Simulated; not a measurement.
Relaxed sheet of Ta2CF2 (a trial structure of the M2XT2 fcc type):

```yaml
crystal:
  lattice:
    - [3.18209, 0.00000, 0.00000]
    - [-1.59105, 2.75577, 0.00000]
    - [0.00000, 0.00000, 34.00000]
  periodic: [true, true, false]
  atoms:
    - { symbol: Ta, position: [0.33333, 0.66667, 0.53219] }
    - { symbol: Ta, position: [0.66667, 0.33333, 0.46781] }
    - { symbol: C, position: [0.00000, 0.00000, 0.50000] }
    - { symbol: F, position: [0.66667, 0.33333, 0.57360] }
    - { symbol: F, position: [0.33333, 0.66667, 0.42640] }
```

Theory: DFT PBE+D3(BJ), scalar-relativistic, plane waves, PAW. Cutoff 420 eV; k points 12×12×1 on the computed 5-atom cell (Γ-centred); Gaussian smearing, width 0.10 eV; no spin polarisation. The sheet is isolated along c (Coulomb cut-off).

Atoms relax at each strain; stress is positive in compression. Unstrained: gap none (metal or semimetal), thickness 5.005 Å.

(1) Which strain in the plane gives ΔE (meV/cell) = 21.4, σxx (N/m) = 4.10, σyy (N/m) = 0.98?

Spin-orbit coupling is left out, which matters for the bands of heavy elements.

Results:

(1) Strain along x (y held) of -2 %. Stress that grows in proportion gives ΔE = ½σεA, with A = 8.77 Å² unstrained, so ε is about -1.9 %; positive stress means squeezing. The gap is then none (metal or semimetal).

Wall times with 5 atoms in the input, where recorded: PBE+D3(BJ) cell relaxation, 75 s; PBE+D3(BJ) relaxation (3 runs), 86 s to 2.4 min each. They ran on one thread (processor not recorded). The times give a sense of scale, and aren't a controlled comparison. The program was a development build.
